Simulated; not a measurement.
Geometry optimisation: input, command and trajectory.

```yaml
crystal:
  lattice:
    - [5.9715786538, 0.0, 0.0]
    - [0.0, 5.9715786538, 0.0]
    - [0.0, 0.0, 5.9715786538]
  atoms:
    - { symbol: Te, position: [0.25, 0.25, 0.25] }
    - { symbol: Te, position: [0.25, 0.75, 0.75] }
    - { symbol: Te, position: [0.75, 0.75, 0.25] }
    - { symbol: Te, position: [0.75, 0.25, 0.75] }
    - { symbol: Pd, position: [0.0, 0.5, 0.5] }
    - { symbol: Pd, position: [0.0, 0.5, 0.0] }
    - { symbol: Pd, position: [0.5, 0.0, 0.5] }
    - { symbol: Pd, position: [0.0, 0.0, 0.5] }
    - { symbol: Pd, position: [0.5, 0.0, 0.0] }
    - { symbol: Pd, position: [0.5, 0.5, 0.0] }
basis:
  ecutwfc: 420
kpoints:
  mp_grid: { grid: [4, 4, 4] }
hamiltonian:
  xc: pbe
scf:
  occupations: { method: gaussian, width: 0.1 }
  lower_state_search: "off"
output:
  forces: true
  stress: true
  eigenvalues: true
relax:
  adjacent_minimum: "off"
  f_tol: 0.04
  max_steps: 70
  cell: { stress_tol: 0.4 }
```

```bash
dft run input.yaml --threads 1 --pin off --max-ram 2560MiB --backend cpu --events-out ev --progress --plain --runs-dir out
```

Method: DFT PBE, scalar-relativistic, plane waves, PAW.

Of 5 frames 5 are shown, positions in Å and forces in eV/Å; the SCF threshold varies from step to step. Steps run on the plane waves of an earlier cell, with a Pulay correction in the pressure. The basis is chosen afresh for the last frame, the zero of the energies, and at times for earlier ones too; energy and pressure step there, also at an unchanged geometry.

```xyz
10
Lattice="5.9716 0.0000 0.0000 0.0000 5.9716 0.0000 0.0000 0.0000 5.9716" Properties=species:S:1:pos:R:3:forces:R:3 pbc="T T T" step=1 free_energy_over_end_meV_per_atom=85.64 pressure_GPa=12.41
Te    1.4929    1.4929    1.4929    0.0000    0.0000    0.0000
Te    1.4929    4.4787    4.4787    0.0000    0.0000    0.0000
Te    4.4787    4.4787    1.4929    0.0000    0.0000    0.0000
Te    4.4787    1.4929    4.4787    0.0000    0.0000    0.0000
Pd    0.0000    2.9858    2.9858    0.0000    0.0000    0.0000
Pd    0.0000    2.9858    0.0000    0.0000    0.0000    0.0000
Pd    2.9858    0.0000    2.9858    0.0000    0.0000    0.0000
Pd    0.0000    0.0000    2.9858    0.0000    0.0000    0.0000
Pd    2.9858    0.0000    0.0000    0.0000    0.0000    0.0000
Pd    2.9858    2.9858    0.0000    0.0000    0.0000    0.0000
10
Lattice="6.2627 0.0000 0.0000 0.0000 6.2627 0.0000 0.0000 0.0000 6.2627" Properties=species:S:1:pos:R:3:forces:R:3 pbc="T T T" step=2 free_energy_over_end_meV_per_atom=7.01 pressure_GPa=-2.50
Te    1.5657    1.5657    1.5657    0.0000    0.0000    0.0000
Te    1.5657    4.6970    4.6970    0.0000    0.0000    0.0000
Te    4.6970    4.6970    1.5657    0.0000    0.0000    0.0000
Te    4.6970    1.5657    4.6970    0.0000    0.0000    0.0000
Pd    0.0000    3.1313    3.1313    0.0000    0.0000    0.0000
Pd    0.0000    3.1313    0.0000    0.0000    0.0000    0.0000
Pd    3.1313    0.0000    3.1313    0.0000    0.0000    0.0000
Pd    0.0000    0.0000    3.1313    0.0000    0.0000    0.0000
Pd    3.1313    0.0000    0.0000    0.0000    0.0000    0.0000
Pd    3.1313    3.1313    0.0000    0.0000    0.0000    0.0000
10
Lattice="6.2099 0.0000 0.0000 0.0000 6.2099 0.0000 0.0000 0.0000 6.2099" Properties=species:S:1:pos:R:3:forces:R:3 pbc="T T T" step=3 free_energy_over_end_meV_per_atom=0.85 pressure_GPa=-0.57
Te    1.5525    1.5525    1.5525    0.0000    0.0000    0.0000
Te    1.5525    4.6574    4.6574    0.0000    0.0000    0.0000
Te    4.6574    4.6574    1.5525    0.0000    0.0000    0.0000
Te    4.6574    1.5525    4.6574    0.0000    0.0000    0.0000
Pd    0.0000    3.1049    3.1049    0.0000    0.0000    0.0000
Pd    0.0000    3.1049    0.0000    0.0000    0.0000    0.0000
Pd    3.1049    0.0000    3.1049    0.0000    0.0000    0.0000
Pd    0.0000    0.0000    3.1049    0.0000    0.0000    0.0000
Pd    3.1049    0.0000    0.0000    0.0000    0.0000    0.0000
Pd    3.1049    3.1049    0.0000    0.0000    0.0000    0.0000
10
Lattice="6.1946 0.0000 0.0000 0.0000 6.1946 0.0000 0.0000 0.0000 6.1946" Properties=species:S:1:pos:R:3:forces:R:3 pbc="T T T" step=4 free_energy_over_end_meV_per_atom=0.51 pressure_GPa=0.04
Te    1.5486    1.5486    1.5486    0.0000    0.0000    0.0000
Te    1.5486    4.6459    4.6459    0.0000    0.0000    0.0000
Te    4.6459    4.6459    1.5486    0.0000    0.0000    0.0000
Te    4.6459    1.5486    4.6459    0.0000    0.0000    0.0000
Pd    0.0000    3.0973    3.0973    0.0000    0.0000    0.0000
Pd    0.0000    3.0973    0.0000    0.0000    0.0000    0.0000
Pd    3.0973    0.0000    3.0973    0.0000    0.0000    0.0000
Pd    0.0000    0.0000    3.0973    0.0000    0.0000    0.0000
Pd    3.0973    0.0000    0.0000    0.0000    0.0000    0.0000
Pd    3.0973    3.0973    0.0000    0.0000    0.0000    0.0000
10
Lattice="6.1946 0.0000 0.0000 0.0000 6.1946 0.0000 0.0000 0.0000 6.1946" Properties=species:S:1:pos:R:3:forces:R:3 pbc="T T T" step=5 free_energy_over_end_meV_per_atom=0.00 pressure_GPa=0.03
Te    1.5486    1.5486    1.5486    0.0000    0.0000    0.0000
Te    1.5486    4.6459    4.6459    0.0000    0.0000    0.0000
Te    4.6459    4.6459    1.5486    0.0000    0.0000    0.0000
Te    4.6459    1.5486    4.6459    0.0000    0.0000    0.0000
Pd    0.0000    3.0973    3.0973    0.0000    0.0000    0.0000
Pd    0.0000    3.0973    0.0000    0.0000    0.0000    0.0000
Pd    3.0973    0.0000    3.0973    0.0000    0.0000    0.0000
Pd    0.0000    0.0000    3.0973    0.0000    0.0000    0.0000
Pd    3.0973    0.0000    0.0000    0.0000    0.0000    0.0000
Pd    3.0973    3.0973    0.0000    0.0000    0.0000    0.0000
```

The start puts this composition into another compound's structure type, which needn't suit it. At the end the space group is Pn-3m (tolerance 0.05 Å).

Time: 59 s on 1 thread of Arm Neoverse V2 (shared host), peak memory 0.58 GiB.

The k mesh is coarse.